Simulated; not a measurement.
CGeHF as a chair-type functionalised monolayer was relaxed with 5 functionals in a plane-wave code, cell and atoms free, the symmetry of the start kept (meshes: PBE 12×12×1, r2SCAN 12×12×1, PBEsol 12×12×1, LDA 12×12×1, HSE06 6×6×1). The structure was generated, not taken from experiment, and needn't be the ground state; spin polarisation is off.

The HSE06 result:
```xyz
4
Lattice="3.2570 0.0000 0.0000 -1.6285 2.8206 0.0000 0.0000 0.0000 30.3367" Properties=species:S:1:pos:R:3 pbc="T T F"
C     0.0000    1.8804   10.2991
Ge    1.6285    0.9402    9.7289
H     0.0000    1.8804   11.3965
F     1.6285    0.9402    8.0212
```
The sheet repeats along a and b alone.

In-plane lattice: a = 3.257 Å, b = 3.257 Å, γ = 120.0°; thickness between the outer nuclei 3.38 Å. Around C lie 1 H at 1.10 Å and 3 Ge at 1.96 Å; around Ge lie 1 F at 1.71 Å and 3 C at 1.96 Å; around H lie 1 C at 1.10 Å; around F lie 1 Ge at 1.71 Å.

Q: What lattice does LDA give?

A: a = 3.225 Å; the area differs by -2.0 % from HSE06's. C has 1 H at 1.11 Å and 3 Ge at 1.95 Å; Ge has 1 F at 1.71 Å and 3 C at 1.95 Å; H has 1 C at 1.11 Å (further sites aren't listed).

Q: What lattice does r2SCAN give?

A: a = 3.254 Å; the area differs by -0.2 % from HSE06's. Around C lie 1 H at 1.10 Å and 3 Ge at 1.96 Å; around Ge lie 1 F at 1.71 Å and 3 C at 1.96 Å; around H lie 1 C at 1.10 Å (further sites aren't listed).

Q: Held at the r2SCAN cell, what mean stress do LDA and PBE find, and does its sign point to their own minimum?

A: Yes. LDA -1.37 N/m, and its relaxed area is -1.8 % from r2SCAN's; PBE +1.70 N/m, and its relaxed area is +2.3 % from r2SCAN's. Compression counts positive, so a positive stress asks for a larger cell.

Wall time of the runs with 4 atoms in the input: LDA single point, 3.4 s; PBE band structure, 4.9 s; LDA relaxation, 13 s; PBEsol relaxation, 16 s; PBE relaxation, 18 s; r2SCAN relaxation, 31 s; HSE06 relaxation, 3.1 min. They ran on 4 threads of Arm Neoverse V2. Launch command: `dft run input.yaml --threads 4 --pin off --max-ram 5529MiB --backend cpu --events-out ev --progress --plain --runs-dir out`. Each time covers all that its run computed. The hosts were shared with other jobs. The program was a development build.
